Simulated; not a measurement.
## HfTi₃O₈: rattling a relaxed structure

The cell was found from a structure generator's guess, not taken from experiment.

Method: DFT PBE, scalar-relativistic, plane waves, PAW. Settings: cutoff 420 eV, Γ-centred mesh 8×8×4 on the computed 12-atom cell, Gaussian smearing of 0.02 eV; no spin polarisation.

The cell below (12 atoms, space group P-4m2 (No. 115)) is relaxed within its symmetry.

```
Hf Ti O
1.0
     3.44807    0.00000    0.00000
     0.00000    3.44807    0.00000
     0.00000    0.00000   10.58730
Hf Ti O
1 3 8
Direct
  0.50000 0.50000 0.50000
  0.50000 0.50000 0.00000
  0.00000 0.00000 0.75393
  0.00000 0.00000 0.24607
  0.00000 0.50000 0.07912
  0.00000 0.50000 0.59369
  0.50000 0.00000 0.16629
  0.50000 0.00000 0.67293
  0.50000 0.00000 0.92088
  0.50000 0.00000 0.40631
  0.00000 0.50000 0.83371
  0.00000 0.50000 0.32707
```

For the test it was strained at random (σ = 1.5 % a component), the atoms were moved at random (σ = 0.05 Å), and all was relaxed again on a coarse 4×4×2 mesh (in the run’s order of axes) with 0.10 eV smearing, with no symmetry imposed.

These runs have no spin–orbit coupling, which can matter for Hf.

Task: What happens?

Result: It doesn't return. The energy falls by 136 meV/atom on that mesh, the volume changes by 17.9 %, and the end has space group C2 (No. 5) at a loose tolerance. Relaxed again on an 8×8×4 mesh with 0.02 eV smearing, the new structure lies 137 meV/atom below the first (mesh in the axes of the run's cell; the cell below is made exact in the group named). Space group C2 (No. 5), monoclinic, a = 5.476 Å, b = 5.477 Å, c = 9.896 Å, β = 90.1°. Hf is surrounded by 4 O at 2.02–2.03 Å, 2 O at 2.18 Å and 4 Ti at 3.18–3.31 Å; Ti on a site of symmetry 2 is surrounded by 6 O at 1.93–2.02 Å; around Ti on a site of symmetry 1 lie 6 O at 1.86–2.10 Å, 2 Ti at 3.02–3.07 Å and 2 Hf at 3.18–3.31 Å; O on its first site is surrounded by 3 Ti at 1.93–2.02 Å; 3 more sites not described.

```xyz
12
Lattice="2.7380 -2.7386 0.0000 2.7380 2.7386 0.0000 -0.0149 0.0000 9.8957" Properties=species:S:1:pos:R:3 pbc="T T T"
Hf    2.7305   -2.0468    4.9479
Ti    2.7380    0.7568    0.0000
Ti    4.0163   -0.7550    2.3446
Ti    1.4448   -0.7550    7.5512
O     1.3627   -0.6852    9.5171
O     4.0993   -0.6754    4.3558
O     2.7319    0.6913    7.9186
O     2.7370   -2.0395    2.7641
O     4.0984   -0.6852    0.3786
O     1.3618   -0.6754    5.5399
O     2.7291    0.6913    1.9772
O     2.7240   -2.0395    7.1316
```

Wall-clock times with 12 atoms in the input, where recorded: PBE single point, 4.6 s; PBE cell relaxation (3 runs), 40 s to 4.8 min each. They ran on 4 threads of Intel Xeon at 2.5 GHz (Skylake/Cascade Lake). Launch command: `dft run input.yaml --threads 4 --pin off --max-ram 8192MiB --backend cpu --events-out ev --progress --plain --runs-dir out`. Each time covers all that its run computed. The hosts were shared, and the program was a development build.
